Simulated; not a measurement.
**A trial form of Ta5Cu**

Theory: DFT PBE, scalar-relativistic, plane waves, PAW. Cutoff 420 eV, Gaussian smearing, Γ-centred meshes. Cell and atoms relax first on a coarse mesh, the cell is then made exact in the group found at 0.06 to 0.08 Å, and last on a converged mesh; the steps can't lower the symmetry of their start. No spin polarisation.

The guess for Ta5Cu was made by a generator: species swapped into a database cell of Hf5Pb (P4/mmm, No. 123), with Ta on the Hf sites and Cu on the Pb sites. Its size is a rough estimate.

```xyz
6
Lattice="2.8920 0.0000 0.0000 0.0000 2.8920 0.0000 0.0000 0.0000 12.2506" Properties=species:S:1:pos:R:3 pbc="T T T"
Ta    1.4460    1.4460    4.0976
Ta    1.4460    1.4460    8.1530
Ta    0.0000    0.0000    2.1559
Ta    0.0000    0.0000   10.0947
Ta    0.0000    0.0000    6.1253
Cu    1.4460    1.4460    0.0000
```

Formation energies are uncorrected and refer to the elements' standard structures at the same level.

**Question.** Describe the relaxed structure.

**Answer.** The symmetry stays P4/mmm (No. 123). The volume per atom grows by 2.2 %, from 17.1 to 17.4 Å³. The shortest distance goes from 2.82 Å (Ta–Ta) to 2.78 Å (Cu–Cu and Ta–Ta). The ratio c/a of the conventional cell changes by a factor of 1.15. Conventional cell: a = 2.783 Å, c = 13.519 Å. Ta on a site of symmetry 4mm has 4 Ta at 2.78 Å and 8 Ta at 3.06–3.12 Å; Ta on a second site of symmetry 4mm has 4 Ta at 2.78 Å, 4 Cu at 2.80 Å and 4 Ta at 3.06 Å; Ta on a site of symmetry 4/mmm has 4 Ta at 2.78 Å and 8 Ta at 3.12 Å; around Cu lie 4 Cu at 2.78 Å and 8 Ta at 2.80 Å.

```cif
data_structure
_symmetry_space_group_name_H-M 'P4/mmm'
_symmetry_Int_Tables_number 123
_cell_length_a 2.7828
_cell_length_b 2.7828
_cell_length_c 13.5187
_cell_angle_alpha 90.000
_cell_angle_beta 90.000
_cell_angle_gamma 90.000
_cell_volume 104.69
loop_
_atom_site_label
_atom_site_type_symbol
_atom_site_symmetry_multiplicity
_atom_site_Wyckoff_symbol
_atom_site_fract_x
_atom_site_fract_y
_atom_site_fract_z
_atom_site_occupancy
Ta1 Ta 2 h 0.50000 0.50000 0.32097 1
Ta2 Ta 2 g 0.00000 0.00000 0.14725 1
Ta3 Ta 1 b 0.00000 0.00000 0.50000 1
Cu1 Cu 1 c 0.50000 0.50000 0.00000 1
```

**Question.** How does it come out in energy, and is it a metal?

**Answer.**

- Formation energy: +0.12 eV/atom
- Gap on the 12×12×4 mesh of the 6-atom cell: 0 eV (a metal)

It can't be a ground state, since the elements alone are lower.

The last run used Gaussian smearing of 0.10 eV. These runs have no spin–orbit coupling, which can matter for Ta. A structure relaxed within its symmetry needn't be a true minimum. Another cell of the same search, in P4/nmm, lies 104 meV/atom lower, so this cell isn't the stable form at this level.

Run times: 3 of the runs behind this (PBE cell relaxation; inputs of 6 to 12 atoms) needed 2.3 to 7.6 min of wall time each, on one thread of Intel Xeon at 2.5 GHz (Skylake/Cascade Lake). Launch command: `dft run input.yaml --threads 1 --pin off --max-ram 2560MiB --backend cpu --events-out ev --progress --plain --runs-dir out`. The hosts were shared, so the times are rough. The program was a development build.
